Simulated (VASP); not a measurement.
Wanted: the native input for a VASP 6.6.1 run.

| Quantity | Value |
| --- | --- |
| Task | work function |
| Functional | PBE |
| Potentials or basis | VASP PAW PBE potentials, release 64 (As) |
| Cutoff | 520 eV |
| k mesh | 12 × 12 × 1 |
| Occupations | gaussian, width 0.03 eV |
| Spin | no spin polarisation |
| Dipole correction | yes |
| Further INCAR settings | ALGO = Normal; EDIFF = 1e-06 |

The structure of As lies in POSCAR:

```
As                                      
1.0
    3.5733595620      0.0000000000      0.0000000000
   -1.7866797810      3.0946201540      0.0000000000
    0.0000000000      0.0000000000     17.4000000000
  As            
     2
Direct
     0.3333330000000032    0.6666669999999968    0.4596553888207942
     0.6666669999999968    0.3333330000000032    0.5403446111792058
```

The cell was built by a generator and needn't be a form met in nature.

These files were run (other wordings do the same):

INCAR

```
SYSTEM = As
PREC = Accurate
ENCUT = 520
EDIFF = 1E-6
ISMEAR = 0
SIGMA = 0.03
LREAL = .FALSE.
LASPH = .TRUE.
NELM = 100
ALGO = Normal
ISIF = 2
LWAVE = .FALSE.
LCHARG = .TRUE.
LDIPOL = .TRUE.
IDIPOL = 3
DIPOL = 0.5 0.5 0.500
GGA = PE
LELF = .TRUE.
LVHAR = .TRUE.
LVACPOTAV = .TRUE.
```

KPOINTS

```
Automatic mesh
0
G
  12 12 1
  0 0 0
```

Potentials or basis: VASP PAW PBE potentials, release 64 (As).

Run with:

```console
$ cat potpaw_PBE.64/As/POTCAR > POTCAR
$ mpirun -np 1 vasp_std > vasp.out
```

It gave:

```yaml
Largest_force: 0.033 eV/Å
Band_gap_on_the_k_mesh: 1.53 eV, indirect (least direct gap 2.02 eV)
Ionisation_potential_of_the_upper_face: 5.26 eV
```

Wall time 29 s on 1 thread of Intel(R) Xeon(R) 6975P-C (Granite Rapids), with other jobs on the host, peak memory 0.31 GiB.
